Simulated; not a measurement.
Method: DFT PBE, scalar-relativistic, plane waves, PAW. Settings: cutoff 420 eV, Γ-centred meshes spaced at most about 0.3 Å⁻¹ (2π included), Gaussian smearing. No spin polarisation in the final relaxations.

All energies are static (0 K, no zero-point motion).

Two relaxed structures of Sn3GeO4:

A.

```cif
data_structure
_symmetry_space_group_name_H-M 'P4mm'
_symmetry_Int_Tables_number 99
_cell_length_a 3.8106
_cell_length_b 3.8106
_cell_length_c 9.8979
_cell_angle_alpha 90.000
_cell_angle_beta 90.000
_cell_angle_gamma 90.000
_cell_volume 143.72
loop_
_atom_site_label
_atom_site_type_symbol
_atom_site_symmetry_multiplicity
_atom_site_Wyckoff_symbol
_atom_site_fract_x
_atom_site_fract_y
_atom_site_fract_z
_atom_site_occupancy
Sn1 Sn 1 b 0.50000 0.50000 0.12430 1
Sn2 Sn 1 b 0.50000 0.50000 0.60922 1
Sn3 Sn 1 a 0.00000 0.00000 0.88575 1
Ge1 Ge 1 a 0.00000 0.00000 0.39181 1
O1 O 2 c 0.00000 0.50000 0.00451 1
O2 O 2 c 0.00000 0.50000 0.48994 1
```

B.

```cif
data_structure
_symmetry_space_group_name_H-M 'P4mm'
_symmetry_Int_Tables_number 99
_cell_length_a 5.3823
_cell_length_b 5.3823
_cell_length_c 4.9673
_cell_angle_alpha 90.000
_cell_angle_beta 90.000
_cell_angle_gamma 90.000
_cell_volume 143.90
loop_
_atom_site_label
_atom_site_type_symbol
_atom_site_symmetry_multiplicity
_atom_site_Wyckoff_symbol
_atom_site_fract_x
_atom_site_fract_y
_atom_site_fract_z
_atom_site_occupancy
Sn1 Sn 2 c 0.00000 0.50000 0.23301 1
Sn2 Sn 1 b 0.50000 0.50000 0.75684 1
Ge1 Ge 1 a 0.00000 0.00000 0.79864 1
O1 O 4 d 0.75464 0.24536 0.99462 1
```

Question: Which placement of the atoms is lower in energy, and by how much?

Answer: B is lower, by 6 meV/atom. The two share one framework of sites and differ in which element sits where. A has space group P4mm (No. 99), 18.0 Å³/atom and a gap of 0.80 eV on its mesh; B has space group P4mm (No. 99), 18.0 Å³/atom and a gap of 0.72 eV. Counting O atoms around Ge and Sn (those within 1.25 times the shortest such distance or 1.15 times the sum of covalent radii), A and B both have Sn 4, Ge 4. Both come from invented guesses. A third cell relaxed alike, in Cm, lies 8 meV/atom below the lower of the two; the P4mm cell fell into it when its atoms were moved at random.

Weakly bound directions are ill-defined at this level, which has no dispersion term (P4mm at 18.0 Å³/atom), and this can change margins and order among such cells. Kohn–Sham gaps at this level usually fall short of measured ones. Cells relaxed within their symmetry can be saddle points.

Cost: 3 of the runs behind this (PBE cell relaxation; inputs of 8 atoms) took 2.7 to 9.8 min of wall time each, on one thread of Arm Neoverse V2. Launch command: `dft run input.yaml --threads 1 --pin off --max-ram 2560MiB --backend cpu --events-out ev --progress --plain --runs-dir out`. The hosts were shared, and the program was a development build.
